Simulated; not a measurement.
The elements of this relaxed trial crystal are hidden behind letters.

```
lattice vectors (Å)
   4.3385    0.0000    0.0000
   0.0000    8.1212    0.0000
   0.0000    0.0000    6.3270
fractional positions
X 0.0000 0.5000 0.7389
Z 0.0000 0.5000 0.2172
Z 0.0000 0.0000 0.2192
Z 0.5000 0.7509 0.2433
Z 0.5000 0.2491 0.2433
Q 0.0000 0.7476 0.4619
Q 0.0000 0.2524 0.4619
Q 0.5000 0.5000 0.9977
Q 0.5000 0.0000 0.0023
```

Level of theory: DFT PBE, scalar-relativistic, plane waves, PAW. The final run on the 9-atom cell used 420 eV, a Γ-centred 10×6×6 mesh, 0.10 eV smearing and no spin polarisation.

- Space group: Pmm2 (No. 25)
- Conventional cell: a = 4.339 Å, b = 8.121 Å, c = 6.327 Å
- Volume per atom: 24.77 Å³
- Density: 3.09 g/cm³
- Formation energy: −0.31 eV/atom
- Gap on the 10×6×6 mesh of the 9-atom cell: 0 eV (a metal)

Energies are uncorrected and count from the elements' standard states at the same level.

Question: X is an s-block element of period 2, Z is a p-block element of period 3 and Q is a p-block element of period 4. Which elements are they?

Answer: X = Li, Z = Al, Q = As, so the formula is LiAl4As4. Density times volume gives a mean mass of 3.09 × 24.77/1.6605 = 46.1 u per atom, and this set has 46.1 u. Li is surrounded by 4 As at 2.67–2.72 Å, 1 Al at 3.03 Å and 1 Al at 3.30 Å; Al on a site of symmetry mm2 is surrounded by 4 As at 2.54–2.58 Å, 4 Al at 2.98 Å, 1 Li at 3.03 Å and 1 Li at 3.30 Å; As on a site of symmetry m is surrounded by 4 Al at 2.54–2.57 Å and 1 Li at 2.67 Å; 4 more sites not described. Other sets within the hints have nearly the same mass, so mass alone doesn't settle it; this one was computed.

An odd number of electrons in the primitive cell allows no gap without spin; a larger cell or a magnetic state could open one. The cell is a metal run without spin; a magnetic state may lie lower. A structure relaxed within its symmetry needn't be a true minimum.

Wall times with 9 atoms in the input, where recorded: PBE single point, 23 s; PBE cell relaxation (2 runs), 5.1 to 47 min each. They ran on one thread of Arm Neoverse N1. Launch command: `dft run input.yaml --threads 1 --pin off --max-ram 2560MiB --backend cpu --events-out ev --progress --plain --runs-dir out`. This isn't a like-for-like benchmark. The hosts were shared with other jobs. The program was a development build.
